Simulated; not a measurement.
The calculation used an electronic-structure code, DFT PBE, scalar-relativistic, plane waves, PAW. All cells share a 420 eV cutoff and Γ-centred k meshes spaced about 0.3 Å⁻¹ or finer (0.25 for metals, 2π included). No spin polarisation.

All energies are static (0 K, no zero-point motion).

Two relaxed structures of KTl₃In₃:

A.

```
K Tl In
1.0
     4.70980    0.00000    0.00000
     0.00000    4.70980    0.00000
     0.00000    0.00000   10.75247
K Tl In
1 3 3
Direct
  0.00000 0.00000 0.22568
  0.50000 0.00000 0.86988
  0.00000 0.50000 0.86988
  0.50000 0.50000 0.08793
  0.00000 0.00000 0.58363
  0.50000 0.50000 0.39859
  0.50000 0.50000 0.66807
```

B.

```
K Tl In
1.0
     3.35902    1.93933    5.95419
    -3.35902    1.93933    5.95419
     0.00000   -3.87866    5.95419
K Tl In
1 3 3
Direct
  0.50000 0.50000 0.50000
  0.50000 0.50000 0.00000
  0.00000 0.50000 0.50000
  0.50000 0.00000 0.50000
  0.00000 0.00000 0.00000
  0.82906 0.82906 0.82906
  0.17094 0.17094 0.17094
```

Question: Which is lower in energy, and by how much?

Answer: A is lower, by 8 meV/atom. A has space group P4mm (No. 99), 34.1 Å³/atom and no gap on its mesh; B has space group R-3m (No. 166), 33.2 Å³/atom and no gap. Counting all near atoms (those within 1.25 times the shortest distance at each site; a plus sign parts nearer from farther groups; a slash parts the counts of unlike sites), A has K 9+4, Tl 9/8+2, In 1+1/1+8/4+9 and B has K 12, Tl 10, In 1+3/2+6. Even the lower one lies +0.05 eV/atom against the reference forms of the elements (uncorrected), so neither is stable at this level. Both come from trial cells of a structure search, whose lowest cell (Pm, 33.7 Å³/atom) lies 96 meV/atom below the lower of the two.

The k mesh leaves some 4 meV/atom of noise in the energy of each metallic cell. These runs have no spin–orbit coupling, which can matter for Tl. With atoms moved at random, A (by 96 meV/atom) fell into a lower structure. B had no clear such test and can be a saddle point. Some types were kept out of the candidates beforehand, so the set may lack a known form.

Time and hardware: 3 of the runs behind this (PBE cell relaxation; inputs of 7 atoms) took 59 s to 8.5 min of wall time each, on one thread of Intel Xeon 6975P-C (Granite Rapids). Launch command: `dft run input.yaml --threads 1 --pin off --max-ram 2560MiB --backend cpu --events-out ev --progress --plain --runs-dir out`. The hosts were shared, and the program was a development build.
